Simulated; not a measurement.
# PtS (zincblende type): a single-point run

The task is a single-point run on PtS (zincblende type). The structure is shown as the input types it.

Program: an electronic-structure code. Level of theory: DFT, PBE, all-electron PAW with datasets made for the crystal, scalar-relativistic. These are calculated values, not measurements.

### 1 The system as given

Symmetry: F-43m, No. 216, cubic system. The conventional cell has a = 4.568 Å, b = 4.568 Å, c = 4.568 Å, α = 90.00°, β = 90.00°, γ = 90.00°. Pt (site symmetry -43m) is surrounded by 4 S at 1.98 Å. S (site symmetry -43m) has 4 Pt at 1.98 Å in its first shell of neighbours.

Structure file:

```cif
data_structure
_symmetry_space_group_name_H-M 'P 1'
_symmetry_Int_Tables_number 1
_cell_length_a 3.2302
_cell_length_b 3.2302
_cell_length_c 3.2302
_cell_angle_alpha 60.000
_cell_angle_beta 60.000
_cell_angle_gamma 60.000
_cell_volume 23.83
loop_
_atom_site_label
_atom_site_type_symbol
_atom_site_fract_x
_atom_site_fract_y
_atom_site_fract_z
_atom_site_occupancy
Pt1 Pt 0.00000 0.00000 0.00000 1
S1 S 0.25000 0.25000 0.25000 1
```

### 2 The run

Input file input.yaml:

```yaml
crystal:
  lattice:
    - [0.0, 2.2840735341, 2.2840735341]
    - [2.2840735341, 0.0, 2.2840735341]
    - [2.2840735341, 2.2840735341, 0.0]
  atoms:
    - { symbol: Pt, position: [0.0, 0.0, 0.0] }
    - { symbol: S, position: [0.25, 0.25, 0.25] }
kpoints:
  mp_grid: { grid: [12, 12, 12] }
scf:
  occupations: { method: fermi_dirac, width: 0.08 }
  max_iter: 75
hamiltonian:
  xc: pbe
  pseudopotentials: { kind: all_electron, datasets: crystal }
output:
  forces: true
  stress: true
  eigenvalues: true
magnetization:
  spin_polarized: true
  initial_magnetization: 7
```

Launch:

```console
> dft run input.yaml --threads 1 --pin off --max-ram 2048MiB --backend cpu --events-out ev --progress --plain --runs-dir out
```

**Question.** How will this run end, and is anything wrong with its input?

This run ends as converged, with warnings (crystal datasets made, given moment on shells, seeded moment not kept). It gives a pressure of 206 GPa, which is large; a structure far from rest gives such values too, whatever the setting.

In the input, magnetization.spin_polarized is true; magnetization.initial_magnetization is 7. A typed moment is only a start; here the run ends at the energy of the run without it (within 1 meV an atom), so the result stands.

No remedy is needed.

Of two timed runs behind this (inputs of 2 atoms), the shorter needed 36 s of wall time and the longer 2.7 min, on one thread of Arm Neoverse V1. The hosts were shared with other jobs. The program was a development build.
